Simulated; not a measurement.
# ZnSnN2: the cell at several levels of theory, part 2 of 2

The system is ZnSnN2 as one 8-atom ordering (Pmn2_1) on the zincblende lattice, a generated structure that needn't be the ground state.

Plane waves. Earlier steps stand in the parts before.

### 3 r2SCAN: cell and atoms

Start: the result of step 2.

File input.yaml:

```yaml
crystal:
  lattice:
    - [3.428069785, 0.0, 0.0]
    - [0.0, 6.8609653586, 0.0]
    - [0.0, 0.0, 4.7797972261]
  atoms:
    - { symbol: Zn, position: [0.0, 0.6101760805, -0.0138086877] }
    - { symbol: "N", position: [0.5, 0.6184337169, 0.7567838429] }
    - { symbol: Zn, position: [0.5, 0.3898239195, 0.4861913123] }
    - { symbol: "N", position: [0.0, 0.3815662831, 0.2567838429] }
    - { symbol: Sn, position: [0.0, 0.1418774948, 0.0088578696] }
    - { symbol: "N", position: [0.5, 0.1222839806, 0.7481669753] }
    - { symbol: Sn, position: [0.5, 0.8581225052, 0.5088578696] }
    - { symbol: "N", position: [0.0, 0.8777160194, 0.2481669753] }
kpoints:
  mp_grid: { grid: [6, 4, 6] }
hamiltonian:
  xc: r2scan
scf:
  occupations: { method: fermi_dirac, width: 0.02 }
relax:
  f_tol: 0.005
  cell: {}
```

Launch:

```console
$ dft run input.yaml --threads 2 --pin off --max-ram 20275MiB --backend cpu --events-out ev --progress --plain --runs-dir out
```

The program printed:

```text
Engine: dft, x86_64-unknown-linux-gnu
Pseudopotentials: kind: paw
Pseudopotential: Zn, paw, valence charge 12, recommended cutoff 500 eV (meta_gga), Zn.paw
Pseudopotential: N, paw, valence charge 5, recommended cutoff 500 eV (meta_gga), N.paw
Pseudopotential: Sn, paw, valence charge 14, recommended cutoff 500 eV (meta_gga), Sn.paw
Functional definition: r2SCAN
  parameter k0 = 0.174
  parameter k1 = 0.065
  parameter a1 = 4.9479
  exchange = r2scan_x(k0 = k0, k1 = k1, a1 = a1)
  correlation = r2scan_c
Crystal: 8 atoms, lattice volume = 112.420 Å³
Basis set: ecut = 500 eV, 2885 PW (Γ), exchange–correlation on 108×216×144 points (64 copies of the dense FFT grid, shifted against one another)
Bands: 44, of which v1, the nominal top of the filled ones, is band 36 counted from 1 (35 counted from 0)
Symmetry: 4 space group operations
Space group: Pmn21 (ITA 31), of the structure as read, at distance tolerance 4.8e-5 Å
k-points: 48 of 144 (time reversal used)
Non-local potential: Zn, projectors of the file, l = 0: 2, l = 1: 2, l = 2: 3, l = 3: 1
Non-local potential: N, projectors of the file, l = 0: 2, l = 1: 2, l = 2: 1
Non-local potential: Sn, projectors of the file, l = 0: 2, l = 1: 2, l = 2: 2, l = 3: 2
PAW form: soft (Blöchl's): semilocal exchange-correlation on the pseudo side does not see the compensation charge
PAW frozen core: Zn, regenerated for the run's functional (the file was generated under x = pbe(κ = 0.804, μ = 0.2195149727645171), c = pbe(β = 0.06672455060314922))
PAW frozen core: N, regenerated for the run's functional (the file was generated under x = pbe(κ = 0.804, μ = 0.2195149727645171), c = pbe(β = 0.06672455060314922))
PAW frozen core: Sn, regenerated for the run's functional (the file was generated under x = pbe(κ = 0.804, μ = 0.2195149727645171), c = pbe(β = 0.06672455060314922))
PAW one-centre angular grid: Zn, 590 points (default); XC on 261 of its mesh's 2673 points in the sphere
PAW one-centre angular grid: N, 302 points (default); XC on 160 Gauss nodes
PAW one-centre angular grid: Sn, 590 points (default); XC on 249 of its mesh's 2787 points in the sphere
Initial density: superposition of atomic densities (neutral atoms: chi_scale 0, normalization atom), corrected by the library's trained network
Initial wavefunctions: pseudopotential atomic-orbital guess
Functional: x = r2scan, c = r2scan; τ floored in thin density (d = 2e-4 eV/Å³)
SCF iter   1: F=—  HF=-20267.791007 eV  |F-HF|=—  |Δ(HF+E_count)|=         —  Δρ=1.54e-2  dr2=1.66e-1  dr2_τ=2.57e-1  ethr=1.77e-3  ⟨swp⟩=6.7  Hψ=9310  notcnv=0  defer=2
preconditioner: auto → Resta (q_TF=auto, 2.533 Å⁻¹)  ε∞=4.5  [insulator: Δε(μ)=0.609 eV  Ē_g=15.823 eV  σ=0.020 eV  W_gap=0.53  n_scr=32 (ndim 8)  ℏωp=29.7 eV  f_vac=0.004  D(μ)=0.47/eV (n_scr^D=0)  ε∞_Penn≈4.5]
SCF iter   2: F=—  HF=-20267.843059 eV  |F-HF|=—  |Δ(HF+E_count)|=   5.21e-2  Δρ=4.39e-3  dr2=1.58e-2  dr2_τ=1.16e-3  ethr=2.31e-4  ⟨swp⟩=2.8  Hψ=3820  notcnv=0  defer=151
SCF iter   3: F=—  HF=-20267.837449 eV  |F-HF|=—  |Δ(HF+E_count)|=   5.61e-3  Δρ=3.77e-3  dr2=9.80e-3  dr2_τ=1.60e-4  ethr=2.20e-5  ⟨swp⟩=2.0  Hψ=3232  notcnv=0  defer=55
automatic band count: iteration 3 solves 42 bands in place of 44: the levels show a gap, and the empty bands left out lie too high to hold charge; the band table lists the bands solved (type scf.n_extra_bands for more)
SCF iter   4: F=—  HF=-20267.836083 eV  |F-HF|=—  |Δ(HF+E_count)|=   1.37e-3  Δρ=1.17e-3  dr2=1.25e-3  dr2_τ=4.19e-5  ethr=1.36e-5  ⟨swp⟩=3.0  Hψ=3198  notcnv=0  defer=55
SCF iter   5: F=—  HF=-20267.835957 eV  |F-HF|=—  |Δ(HF+E_count)|=   1.26e-4  Δρ=3.26e-4  dr2=9.86e-5  dr2_τ=1.46e-5  ethr=1.74e-6  ⟨swp⟩=2.4  Hψ=2636  notcnv=0  defer=55
SCF iter   6: F=—  HF=-20267.835956 eV  |F-HF|=—  |Δ(HF+E_count)|=   4.50e-7  Δρ=8.39e-5  dr2=1.07e-5  dr2_τ=4.06e-7  ethr=1.37e-7  ⟨swp⟩=2.1  Hψ=2997  notcnv=0  defer=55
SCF iter   7: F=—  HF=-20267.835958 eV  |F-HF|=—  |Δ(HF+E_count)|=   1.59e-6  Δρ=3.47e-5  dr2=1.16e-6  dr2_τ=2.02e-7  ethr=1.49e-8  ⟨swp⟩=2.0  Hψ=3172  notcnv=0  defer=55
SCF iter   8: F=—  HF=-20267.835958 eV  |F-HF|=—  |Δ(HF+E_count)|=   2.53e-8  Δρ=1.19e-5  dr2=1.37e-7  dr2_τ=8.95e-9  ethr=1.60e-9  ⟨swp⟩=2.0  Hψ=3125  notcnv=0  defer=55
SCF iter   9: F=-20267.835958 eV  HF=-20267.835958 eV  |F-HF|=1.04e-8  |Δ(HF+E_count)|=   1.12e-7  Δρ=5.22e-6  dr2=3.39e-8  dr2_τ=1.92e-9  ethr=1.39e-10  ⟨swp⟩=5.0  Hψ=7741  notcnv=0
SCF 1 converged in 9 iterations: F = -20267.835958 eV  dr2 = 3.39e-8
relax step   1: F+E_penalty+E_count = -20267.83595807 eV  Δ(F+E_penalty+E_count) = +0.000e0 eV  max|allowed force component| = 1.451e-1 eV/Å  Δτ_max = 0.0000 Å  P = -4.679 GPa  Ω = 112.420 Å³  (9 SCF iters, dr2 threshold 1.00e-7 eV, accepted)
Crystal: 8 atoms, lattice volume = 109.266 Å³
Basis set: ecut = 500 eV, 2789 PW (Γ), exchange–correlation on 108×216×144 points (64 copies of the dense FFT grid, shifted against one another)
Initial density: handed on by an earlier stage of this run
Initial wavefunctions: those handed on with the density
iter 1 solved again at ethr=3.44e-5 eV; its pass at ethr=3.10e-3 eV (dr2=2.48e-2 eV) is discarded
SCF iter   1: F=—  HF=-20267.859694 eV  |F-HF|=—  |Δ(HF+E_count)|=         —  Δρ=4.24e-3  dr2=2.48e-2  dr2_τ=3.12e-2  ethr=3.44e-5  ⟨swp⟩=2.4  Hψ=10190  notcnv=0
automatic band count: iteration 1 solves 41 bands in place of 44: the levels show a gap, and the empty bands left out lie too high to hold charge; the band table lists the bands solved (type scf.n_extra_bands for more)
preconditioner: auto → Resta (q_TF=auto, 2.545 Å⁻¹)  ε∞=5.2  [insulator: Δε(μ)=0.546 eV  Ē_g=14.793 eV  σ=0.020 eV  W_gap=0.50  n_scr=32 (ndim 8)  ℏωp=30.1 eV  f_vac=0.001  D(μ)=0.46/eV (n_scr^D=0)  ε∞_Penn≈5.2]
SCF iter   2: F=—  HF=-20267.891372 eV  |F-HF|=—  |Δ(HF+E_count)|=   3.17e-2  Δρ=1.89e-3  dr2=5.11e-3  dr2_τ=2.56e-4  ethr=3.44e-5  ⟨swp⟩=3.0  Hψ=3685  notcnv=0
preconditioner: auto → Kerker (q_TF=auto, 2.545 Å⁻¹)  [metal: Δε(μ)=0.026 eV  Ē_g=14.787 eV  σ=0.020 eV  W_gap=0.29  n_scr=32 (ndim 8)  ℏωp=30.1 eV  f_vac=0.001  D(μ)=0.45/eV (n_scr^D=0)]
SCF iter   3: F=—  HF=-20267.890965 eV  |F-HF|=—  |Δ(HF+E_count)|=   4.06e-4  Δρ=8.00e-4  dr2=5.88e-4  dr2_τ=7.24e-5  ethr=7.10e-6  ⟨swp⟩=6.4  Hψ=5497  notcnv=0  defer=151
automatic band count: iteration 3 solves 44 bands in place of 41: the levels no longer show a gap clear of their residuals, so the SCF keeps every band
SCF iter   4: F=—  HF=-20267.890980 eV  |F-HF|=—  |Δ(HF+E_count)|=   1.49e-5  Δρ=3.96e-4  dr2=2.17e-4  dr2_τ=1.82e-5  ethr=8.17e-7  ⟨swp⟩=2.0  Hψ=3735  notcnv=0  defer=151
SCF iter   5: F=—  HF=-20267.890973 eV  |F-HF|=—  |Δ(HF+E_count)|=   7.44e-6  Δρ=1.74e-4  dr2=5.02e-5  dr2_τ=5.99e-7  ethr=3.01e-7  ⟨swp⟩=2.0  Hψ=2966  notcnv=0  defer=151
SCF iter   6: F=—  HF=-20267.890961 eV  |F-HF|=—  |Δ(HF+E_count)|=   1.13e-5  Δρ=7.78e-5  dr2=8.42e-6  dr2_τ=3.62e-7  ethr=6.98e-8  ⟨swp⟩=2.0  Hψ=3094  notcnv=0  defer=151
SCF iter   7: F=—  HF=-20267.890961 eV  |F-HF|=—  |Δ(HF+E_count)|=   1.24e-7  Δρ=3.63e-5  dr2=2.41e-6  dr2_τ=5.80e-8  ethr=1.17e-8  ⟨swp⟩=2.0  Hψ=2905  notcnv=0  defer=151
SCF iter   8: F=-20267.890961 eV  HF=-20267.890961 eV  |F-HF|=3.54e-7  |Δ(HF+E_count)|=   5.27e-8  Δρ=1.37e-5  dr2=4.84e-7  dr2_τ=2.39e-8  ethr=1.11e-9  ⟨swp⟩=5.0  Hψ=7689  notcnv=0
SCF 2 converged in 8 iterations: F = -20267.890961 eV  dr2 = 4.84e-7
relax step   2: F+E_penalty+E_count = -20267.89096106 eV  Δ(F+E_penalty+E_count) = -5.500e-2 eV  max|allowed force component| = 5.534e-2 eV/Å  Δτ_max = 0.0108 Å  P = -0.588 GPa  Ω = 109.266 Å³  energy of the carried Pulay correction = +1.043e-3 eV  (8 SCF iters, dr2 threshold 8.00e-7 eV, accepted)
Crystal: 8 atoms, lattice volume = 108.755 Å³
Basis set: ecut = 500 eV, 2757 PW (Γ), exchange–correlation on 108×216×144 points (64 copies of the dense FFT grid, shifted against one another)
iter 1 solved again at ethr=1.16e-6 eV; its pass at ethr=3.10e-3 eV (dr2=8.37e-4 eV) is discarded
SCF iter   1: F=—  HF=-20267.891180 eV  |F-HF|=—  |Δ(HF+E_count)|=         —  Δρ=9.69e-4  dr2=9.03e-4  dr2_τ=3.25e-3  ethr=1.16e-6  ⟨swp⟩=2.9  Hψ=10141  notcnv=0
preconditioner: auto → Kerker (q_TF=auto, 2.547 Å⁻¹)  [metal: Δε(μ)=0.026 eV  Ē_g=15.896 eV  σ=0.020 eV  W_gap=0.29  n_scr=32 (ndim 8)  ℏωp=30.2 eV  f_vac=0.002  D(μ)=0.45/eV (n_scr^D=0)]
SCF iter   2: F=—  HF=-20267.892969 eV  |F-HF|=—  |Δ(HF+E_count)|=   1.79e-3  Δρ=5.75e-4  dr2=3.65e-4  dr2_τ=4.36e-6  ethr=1.16e-6  ⟨swp⟩=2.0  Hψ=3796  notcnv=0
SCF iter   3: F=—  HF=-20267.892939 eV  |F-HF|=—  |Δ(HF+E_count)|=   2.99e-5  Δρ=2.64e-4  dr2=7.14e-5  dr2_τ=1.17e-5  ethr=5.07e-7  ⟨swp⟩=2.0  Hψ=3256  notcnv=0
SCF iter   4: F=—  HF=-20267.892930 eV  |F-HF|=—  |Δ(HF+E_count)|=   9.37e-6  Δρ=9.01e-5  dr2=1.35e-5  dr2_τ=7.48e-7  ethr=9.91e-8  ⟨swp⟩=2.0  Hψ=3258  notcnv=0
SCF iter   5: F=—  HF=-20267.892931 eV  |F-HF|=—  |Δ(HF+E_count)|=   1.11e-6  Δρ=5.16e-5  dr2=4.99e-6  dr2_τ=8.71e-8  ethr=1.87e-8  ⟨swp⟩=2.0  Hψ=3104  notcnv=0
SCF iter   6: F=—  HF=-20267.892929 eV  |F-HF|=—  |Δ(HF+E_count)|=   1.27e-6  Δρ=2.66e-5  dr2=8.93e-7  dr2_τ=1.55e-8  ethr=6.93e-9  ⟨swp⟩=2.0  Hψ=3104  notcnv=0
SCF iter   7: F=-20267.892929 eV  HF=-20267.892929 eV  |F-HF|=1.69e-7  |Δ(HF+E_count)|=   7.09e-8  Δρ=9.24e-6  dr2=2.72e-7  dr2_τ=9.44e-9  ethr=1.11e-9  ⟨swp⟩=5.0  Hψ=7625  notcnv=0
SCF 3 converged in 7 iterations: F = -20267.892929 eV  dr2 = 2.72e-7
relax step   3: F+E_penalty+E_count = -20267.89292920 eV  Δ(F+E_penalty+E_count) = -1.968e-3 eV  max|allowed force component| = 2.556e-2 eV/Å  Δτ_max = 0.0061 Å  P = +0.007 GPa  Ω = 108.755 Å³  energy of the carried Pulay correction = +1.215e-3 eV  (7 SCF iters, dr2 threshold 8.00e-7 eV, accepted)
Crystal: 8 atoms, lattice volume = 108.735 Å³
Basis set: ecut = 500 eV, 2765 PW (Γ), exchange–correlation on 108×216×144 points (64 copies of the dense FFT grid, shifted against one another)
iter 1 solved again at ethr=3.72e-8 eV; its pass at ethr=3.10e-3 eV (dr2=2.68e-5 eV) is discarded
SCF iter   1: F=—  HF=-20267.892984 eV  |F-HF|=—  |Δ(HF+E_count)|=         —  Δρ=1.92e-4  dr2=2.78e-5  dr2_τ=2.04e-4  ethr=3.72e-8  ⟨swp⟩=2.2  Hψ=9701  notcnv=0
preconditioner: auto → Resta (q_TF=auto, 2.547 Å⁻¹)  ε∞=4.6  [insulator: Δε(μ)=0.528 eV  Ē_g=15.896 eV  σ=0.020 eV  W_gap=0.50  n_scr=32 (ndim 8)  ℏωp=30.2 eV  f_vac=0.002  D(μ)=0.45/eV (n_scr^D=0)  ε∞_Penn≈4.6]
SCF iter   2: F=—  HF=-20267.893006 eV  |F-HF|=—  |Δ(HF+E_count)|=   2.24e-5  Δρ=1.02e-4  dr2=7.99e-6  dr2_τ=3.53e-7  ethr=3.72e-8  ⟨swp⟩=2.0  Hψ=3361  notcnv=0
SCF iter   3: F=—  HF=-20267.893005 eV  |F-HF|=—  |Δ(HF+E_count)|=   6.51e-7  Δρ=3.46e-5  dr2=1.45e-6  dr2_τ=2.71e-7  ethr=1.11e-8  ⟨swp⟩=2.1  Hψ=3253  notcnv=0
SCF iter   4: F=—  HF=-20267.893005 eV  |F-HF|=—  |Δ(HF+E_count)|=   5.21e-8  Δρ=1.04e-5  dr2=9.95e-8  dr2_τ=1.23e-8  ethr=2.02e-9  ⟨swp⟩=2.2  Hψ=3350  notcnv=0
SCF iter   5: F=-20267.893005 eV  HF=-20267.893005 eV  |F-HF|=6.49e-9  |Δ(HF+E_count)|=   2.32e-8  Δρ=5.04e-6  dr2=2.34e-8  dr2_τ=1.68e-9  ethr=5.67e-11  ⟨swp⟩=5.0  Hψ=7919  notcnv=0
SCF 4 converged in 5 iterations: F = -20267.893005 eV  dr2 = 2.34e-8
relax step   4: F+E_penalty+E_count = -20267.89300535 eV  Δ(F+E_penalty+E_count) = -7.615e-5 eV  max|allowed force component| = 4.491e-3 eV/Å  Δτ_max = 0.0018 Å  P = +0.020 GPa  Ω = 108.735 Å³  energy of the carried Pulay correction = +1.222e-3 eV  (5 SCF iters, dr2 threshold 4.08e-8 eV, accepted)
Basis set: ecut = 500 eV, 2765 PW (Γ), exchange–correlation on 100×200×144 points (64 copies of the dense FFT grid, shifted against one another)
Initial wavefunctions: pseudopotential atomic-orbital guess (no wavefunctions were taken with the density)
iter 1 solved again at ethr=1.03e-7 eV; its pass at ethr=3.10e-3 eV (dr2=7.40e-5 eV) is discarded
SCF iter   1: F=—  HF=-20267.891862 eV  |F-HF|=—  |Δ(HF+E_count)|=         —  Δρ=5.65e-5  dr2=5.11e-7  dr2_τ=8.78e-7  ethr=1.03e-7  ⟨swp⟩=3.4  Hψ=15537  notcnv=0
preconditioner: auto → Kerker (q_TF=auto, 2.547 Å⁻¹)  [metal: Δε(μ)=0.026 eV  Ē_g=15.893 eV  σ=0.020 eV  W_gap=0.29  n_scr=32 (ndim 8)  ℏωp=30.2 eV  f_vac=0.002  D(μ)=0.45/eV (n_scr^D=0)]
SCF iter   2: F=—  HF=-20267.891864 eV  |F-HF|=—  |Δ(HF+E_count)|=   2.42e-6  Δρ=4.37e-5  dr2=7.20e-7  dr2_τ=8.63e-8  ethr=7.10e-10  ⟨swp⟩=2.2  Hψ=3721  notcnv=0
SCF iter   3: F=—  HF=-20267.891864 eV  |F-HF|=—  |Δ(HF+E_count)|=   1.81e-7  Δρ=1.32e-5  dr2=4.88e-8  dr2_τ=1.72e-8  ethr=7.10e-10  ⟨swp⟩=2.0  Hψ=3087  notcnv=0
SCF iter   4: F=—  HF=-20267.891864 eV  |F-HF|=—  |Δ(HF+E_count)|=   9.78e-9  Δρ=1.69e-6  dr2=2.39e-9  dr2_τ=1.99e-10  ethr=6.78e-11  ⟨swp⟩=2.0  Hψ=3360  notcnv=0
SCF iter   5: F=—  HF=-20267.891864 eV  |F-HF|=—  |Δ(HF+E_count)|=   7.04e-9  Δρ=7.54e-7  dr2=5.22e-10  dr2_τ=3.80e-11  ethr=3.32e-12  ⟨swp⟩=2.0  Hψ=3151  notcnv=0
SCF iter   6: F=—  HF=-20267.891864 eV  |F-HF|=—  |Δ(HF+E_count)|=  2.98e-10  Δρ=2.30e-7  dr2=1.43e-10  dr2_τ=4.30e-12  ethr=1.00e-12  ⟨swp⟩=2.0  Hψ=3019  notcnv=0
SCF iter   7: F=-20267.891864 eV  HF=-20267.891864 eV  |F-HF|=2.18e-11  |Δ(HF+E_count)|=  3.64e-12  Δρ=1.02e-7  dr2=3.50e-11  dr2_τ=8.02e-13  ethr=1.00e-12  ⟨swp⟩=4.9  Hψ=7265  notcnv=0
SCF 5 converged in 7 iterations: F = -20267.891864 eV  dr2 = 3.50e-11
relax step   5: F+E_penalty+E_count = -20267.89186420 eV  Δ(F+E_penalty+E_count) = +1.141e-3 eV  max|allowed force component| = 4.615e-3 eV/Å  Δτ_max = 0.0000 Å  P = +0.014 GPa  Ω = 108.735 Å³  stress off target by 2.17e-2 GPa  SCF on the basis re-selected at this cell (its energy is not comparable with the rows above)  (7 SCF iters)
basis re-selected at this cell: Δ(F+E_penalty+E_count) = +1.141e-3 eV, ΔP = -0.006 GPa vs the last step (what re-selecting the basis moved, of the pressure what is left beyond the Pulay correction that the steps carried, after the strain that the cell walked since its last selection, with what the two solves' SCF thresholds leave and, on support functions, any second-order correction that the steps lacked; it is no measure of the basis error at this ecutwfc). The dense FFT grid was sized anew with the basis: this SCF ran on 25×50×36 points, the steps before it on 27×54×36, so part of this shift can come from that change (see relax.cell in the input reference). This SCF's stress stands 2.17e-2 GPa from its target on what of the cell is left free (relax.cell.stress_tol is 5.00e-2 GPa) and its largest allowed force component is 4.61e-3 eV/Å (relax.f_tol is 5.00e-3 eV/Å): within both
SCF converged after 7 iterations
Free energy (F): -20267.891864 eV
Harris-Foulkes:  -20267.891864 eV  (|F-HF|=2.18e-11)
Internal energy: -20267.891303 eV  (E = F + TS)
E sigma→0 (E₀):  -20267.891584 eV
Entropy (-TS):   -0.000561 eV (-0.070 meV/atom)
Fermi energy:    10.174290 eV
--- Per-component energies (eV) ---
  E_band       = -50.042171
  E_kinetic    = 1155.063133
  E_local      = -5694.373318  (includes V_loc(G=0)·N_el)
  E_nonlocal   = 1358.115945
  E_hartree    = 2695.484727
  E_xc         = -1230.767865
  E_vxc        = -647.935831  (∫ρ·V_xc dr)
  E_paw        = -12548.986060  (= ΣΔE_a)
  E_vpaw       = -1649.919632  (= ΣTr[D̂ρ^β])
  E_aug_tail   = -0.000055  (compensation charges beyond the density's cutoff)
  E_vtau       = 38.038088  (kinetic-family band-sum trace: ∫τ·v_τ [+ j·A + Jᵃ·Aᵃ] dr)
  E_ewald      = -6003.414954
  E_core_change = 0.987144  (= ΣΔE_core)
  E_smearing   = -0.000561  (= −TS)
  E_closure    = -0.000000  (closes the sum)
  Σ components = -20267.891864   (vs F -20267.891864, Δ=0.00e0)
--- Forces (eV/Å), atoms counted from 1 ---
  atom   1  Zn    -0.00000000     0.00074178    -0.00175264
  atom   2  N     -0.00000000     0.00009421     0.00461164
  atom   3  Zn    -0.00000000    -0.00074178    -0.00175264
  atom   4  N     -0.00000000    -0.00009421     0.00461164
  atom   5  Sn     0.00000000     0.00126882     0.00018987
  atom   6  N     -0.00000000    -0.00278797    -0.00306197
  atom   7  Sn     0.00000000    -0.00126882     0.00018987
  atom   8  N      0.00000000     0.00278797    -0.00306197
  max |Σ_I F_I| component: 2.62e-5 eV/Å
--- Stress (GPa, compression-positive) ---
        0.004456       0.000000      -0.000000
        0.000000       0.021701       0.000000
       -0.000000       0.000000       0.016161
  P = ⅓ Tr σ = 0.0141 GPa (0.141 kbar)
--- Relaxed structure (4 steps of the walk, 4 accepted, 1 SCFs on fresh bases) ---
  F+E_penalty+E_count = -20267.89186420 eV   max|allowed force component| = 4.615e-3 eV/Å   (the final SCF, on the basis selected at the relaxed cell)
  cell:  # Å, volume = 108.7349 Å³
    - [3.395391612941001, 0.0, 0.0]
    - [0.0, 6.785006376443299, 0.0]
    - [0.0, 0.0, 4.719855415017117]
  atoms:
    - { symbol: Zn, position: [-7.681020256248732e-37, 0.6104202118293355, -0.012424171137605732] }
    - { symbol: N, position: [0.49999999999999994, 0.6188683355749558, 0.7577943987485566] }
    - { symbol: Zn, position: [0.49999999999999994, 0.3895797881706648, 0.48757582886239426] }
    - { symbol: N, position: [9.8755974723198e-37, 0.3811316644250444, 0.25779439874855636] }
    - { symbol: Sn, position: [1.0972886080355333e-37, 0.1425674944891743, 0.007024432559844719] }
    - { symbol: N, position: [0.49999999999999994, 0.12119240266937584, 0.7476053399292045] }
    - { symbol: Sn, position: [0.49999999999999994, 0.8574325055108258, 0.5070244325598448] }
    - { symbol: N, position: [-6.91291823062386e-36, 0.8788075973306242, 0.24760533992920464] }
```

Wall time 77 s (2 threads of AMD EPYC 7R13 (Zen 3), shared host); peak memory 0.9 GiB.

The path of the relaxation:

| step | energy change (meV/atom) | largest force (eV/Å) | pressure (GPa) | volume (Å³/atom) |
| --- | --- | --- | --- | --- |
| 1 | 0.0 | 0.1451 | -4.68 | 14.053 |
| 2 | -6.9 | 0.0553 | -0.59 | 13.658 |
| 3 | -7.1 | 0.0256 | 0.01 | 13.594 |
| 4 | -7.1 | 0.0045 | 0.02 | 13.592 |
| 5 | -7.0 | 0.0046 | 0.01 | 13.592 |

Step 5 solves the same cell on a plane-wave basis chosen anew, so the energy can jump there without a move.

The table lists every geometry solved, with passes on a fresh basis, whose energies don't compare exactly with the rows above.

|  | before | after | change |
| --- | --- | --- | --- |
| a (Å) | 3.428 | 3.395 | -0.95 % |
| b (Å) | 6.861 | 6.785 | -1.11 % |
| c (Å) | 4.780 | 4.720 | -1.25 % |
| volume (Å³/atom) | 14.053 | 13.592 | -3.28 % |
| shortest distance (Å) | 2.027 | 2.005 | -1.07 % |
| space group | Pmn2_1 | Pmn2_1 | same |

### 4 The cells side by side

This closing draws on all 2 parts.

```
 level  a (Å)  b (Å)  c (Å)  volume (Å³/atom)  space group  SCF geometries
   PBE  3.428  6.861  4.780            14.053       Pmn2_1              13
r2SCAN  3.395  6.785  4.720            13.592       Pmn2_1               5
```

In words: The first relaxation changed the volume by +32.3 % from the start. r2SCAN gives the smallest cell and PBE the largest; they differ by 3.4 % in volume, a mean of 1.1 % in length. The meshes differ: PBE 8×4×6, r2SCAN 6×4×6.
